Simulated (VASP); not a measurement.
TmS:

```
Tm S
1.0
     0.00000    2.89907    2.89907
     2.89907    0.00000    2.89907
     2.89907    2.89907    0.00000
Tm S
1 1
Direct
  0.50000 0.50000 0.50000
  0.00000 0.00000 0.00000
```

The cell comes from a database or a generator and needn't be the stable form of this composition.

* Program: VASP 6.6.1
* Task: relaxation of cell and atoms
* Functional: PBE
* Dispersion: D3
* Potentials or basis: VASP PAW PBE potentials, release 64 (Tm, S)
* Cutoff: 600 eV
* k mesh: 6 × 6 × 6
* Occupations: fermi-dirac, width 0.05 eV
* Spin: collinear spin, ferromagnetic start
* Starting moments: [2.0, 0.0] μB

At the start: pressure -7.4 GPa; volume 24.37 Å³/atom.

Task: How do energy, volume and symmetry change on relaxing?

Result: Over 21 steps the energy falls by 88.7 meV/atom and the volume is 20.96 Å³/atom (-14.0 %); space group Fm-3m (No. 225, to 0.05 Å); moment 1.14 μB per cell.

The path:
```csv
step,energy change (eV),largest force (eV/Å),pressure (GPa),volume (Å³)
1,0.0000,0.0000,-7.38,48.73
2,-0.1752,0.0000,1.05,41.24
3,-0.1775,0.0000,0.09,41.88
4,-0.1774,0.0000,-0.08,42.01
5,-0.1774,0.0000,-0.18,42.01
6,-0.1774,0.0000,-0.14,42.01
7,-0.1774,0.0000,-0.28,42.01
8,-0.1774,0.0000,-0.21,42.01
9,-0.1774,0.0000,-0.18,42.01
10,-0.1774,0.0000,-0.32,42.01
11,-0.1774,0.0000,-0.17,42.01
12,-0.1774,0.0000,-0.22,42.01
13,-0.1774,0.0000,-0.18,42.01
14,-0.1774,0.0000,-0.15,42.01
15,-0.1774,0.0000,-0.14,42.00
16,-0.1774,0.0000,-0.16,42.00
17,-0.1774,0.0000,-0.26,41.99
18,-0.1774,0.0000,-0.17,41.98
19,-0.1775,0.0000,-0.25,41.95
20,-0.1775,0.0000,0.12,41.90
21,-0.1775,0.0000,0.03,41.91
```

Final structure:
```
Tm S
1.0
     0.00000    2.75705    2.75705
     2.75705    0.00000    2.75705
     2.75705    2.75705    0.00000
Tm S
1 1
Cartesian
  2.7571 2.7571 2.7571
  0.0000 0.0000 0.0000
```

Caveat: the magnetic or orbital state may not be the lowest; without U or exact exchange the f levels are misplaced, which can close gaps and shift moments and volumes; pairwise dispersion overbinds metals, which lowers pressure and volume.

Timing: the PBE+D3 cell relaxation behind this (2 atoms in its input) took 14 min on one MPI rank of Intel Xeon Platinum 8375C (Ice Lake). Command: `mpirun -np 1 vasp_std > vasp.out`. The host was shared, so the time is rough.
